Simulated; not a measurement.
This run works on a generated trial structure, not on a known crystal.

Input and command of a plane-wave DFT calculation:

```yaml
crystal:
  lattice:
    - [3.7100426366, 0.0, 0.0]
    - [0.0, 3.7100426366, 0.0]
    - [0.0, 0.0, 3.2991365217]
  atoms:
    - { symbol: Tb, position: [0.5, 0.5, 0.5] }
    - { symbol: As, position: [0.0, 0.0, 0.0] }
basis:
  ecutwfc: 690
kpoints:
  mp_grid: { grid: [16, 16, 16] }
hamiltonian:
  xc: pbe
  pseudopotentials:
    kind: paw
    paw: { Tb: "pseudopotentials/pbe/nc/lanthanide_3plus/Tb.nc.paw" }
scf:
  occupations: { method: gaussian, width: 0.1 }
output:
  forces: true
  stress: true
  eigenvalues: true
  write_density: true
  write_potential: true
  elf: true
  volumetric_format: npy
relax:
  adjacent_minimum: "off"
  f_tol: 0.01
  max_steps: 80
  cell: { stress_tol: 0.05 }
```

```bash
dft run input.yaml --threads 1 --pin off --max-ram 2560MiB --backend cpu --events-out ev --progress --plain --runs-dir out
```

Processor: Arm Neoverse V2, 1 thread, on a host shared with other jobs.

Question: How long does it run, and how much memory does it take?

Answer: About 4 min, peak memory 0.73 GiB. It solves 17 bands at 405 k points (after reduction by symmetry) with about 1833 plane waves (on the last cell), in 39 SCF iterations over 6 ionic steps.

With its 4f electrons in the core of a norm-conserving potential, the lanthanide is trivalent by construction, without f bands, f moments or other valences.
